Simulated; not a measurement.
**YAs, a known structure type with other elements, at an estimated volume**

```
Y As
1.0
     0.00000    2.96304    2.96304
     2.96304    0.00000    2.96304
     2.96304    2.96304    0.00000
Y As
1 1
Cartesian
  0.0000 0.0000 0.0000
  2.9630 2.9630 2.9630
```

The numbers come from plane-wave PAW DFT: r2SCAN, no spin polarisation, 500 eV, 10×10×10 Γ-centred k points, fermi-dirac occupations (width 0.1 eV). Nothing was relaxed.

Question: What does the stress say?

Answer: The pressure is -3.8 GPa (compression positive), so with the atoms held at these fractions the cell would first shrink.

Question: What happens at the Fermi level?

Answer: It is a metal, with about 0.077 states/eV a cell as the mean within 0.25 eV of the Fermi level, mostly As p (58 %) and Y d (40 %).

Question: Which element gives electrons and which takes them?

Answer: Bader charges in e: Y +1.86, As -1.86. In the mean Y gives up most and As takes most.

Question: What do density and ELF say about some of the short contacts?

Answer: Y–As at 2.96 Å: least valence density 0.22 e/Å³ and ELF 0.25 there. These are pseudo-fields; inside the PAW spheres they differ from the all-electron ones.

Origin: a known structure type with other elements, at an estimated volume, so it need not be a known compound.

The run behind this (2 atoms in its input) took 11 s on one thread (processor not recorded). The program was a development build.
